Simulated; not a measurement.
Level of theory: DFT PBE, scalar-relativistic, plane waves, PAW. All cells share a 420 eV cutoff and Γ-centred k meshes spaced about 0.3 Å⁻¹ or finer (0.25 for metals, 2π included). No spin polarisation.

Relaxed structures of In3GaSb2N2, with energies over the first row. Coordination counts N or Sb atoms around Ga and In (for each partner element, those within 1.25 times its shortest distance or 1.15 times the sum of covalent radii, where it is the nearest in units of that sum or under 1.3; a plus sign parts groups by distance over the sum of covalent radii; a slash parts the counts of unlike sites).

```tsv
#	form	sites	V (Å³/atom)	coordination	ΔE (meV/atom)
1	P3m1	In 1c, 1b, 1b; Ga 1a; Sb 1c, 1b; N 1a, 1b	21.6	In 1+3/4, Ga 4	0
2	Cmm2	In 4c, 2b; Ga 2a; Sb 4e; N 4d	23.2	In 4, Ga 4	142
```

A further structure, relaxed alike:

```xyz
8
Lattice="5.8454 0.0000 0.0000 0.0000 3.2391 0.0000 -0.1638 0.0000 9.5761" Properties=species:S:1:pos:R:3 pbc="T T T"
In    2.8262    1.6195    8.2775
In    5.4422    1.6195    6.1468
In    2.4653    0.0000    1.9098
Ga   -0.0901    0.0000    9.2360
Sb    2.4923    1.6195    5.3701
Sb    5.3681    0.0000    2.4306
N     1.8820    0.0000    9.3134
N     5.0445    1.6195    8.3872
```

Q: Where does it fall in the ranking, and at what energy?

A: It falls between rows 1 and 2, 22 meV/atom above row 1, with space group Pm (No. 6) and 22.7 Å³/atom. Counting N or Sb atoms around Ga and In, this cell has In 3/4, Ga 4 and row 1 has In 1+3/4, Ga 4. In on its first site has 3 N at 2.14–2.22 Å and 1 Sb at 2.93 Å; Ga has 3 N at 1.96–1.97 Å and 1 Sb at 2.83 Å; Sb on its first site has 3 In at 2.93–3.05 Å and 2 Sb at 3.24 Å; around N on its first site lie 1 Ga at 1.97 Å and 3 In at 2.14–2.21 Å; 4 more sites not described.

Even the lowest cell shown lies +0.07 eV/atom against the elements' standard structures at this level. For metals, differences of a few meV/atom aren't resolved. Weakly bound directions are ill-defined at this level, which has no dispersion term (P3m1, Pm), and this can change margins and order among such cells. Spin–orbit coupling, which can matter for Sb, is left out. With atoms moved at random, row 1 (by 27 meV/atom) fell into a lower structure and the further cell came back. Row 2 had no clear such test and can be a saddle point. Some types were kept out of the candidates beforehand, so the set may lack a known form.

Wall times, where recorded: PBE cell relaxation (3 runs, 8 atoms), 2.6 to 9 min each on one thread; PBE phonon run, 24 min on 3 threads. They ran on Intel Xeon 6975P-C (Granite Rapids). Launch command of the longest: `dft run input.yaml --threads 3 --pin off --max-ram 7680MiB --backend cpu --events-out ev --progress --plain --runs-dir out`. Each time covers all that its run computed. The hosts were shared with other jobs. The program was a development build.
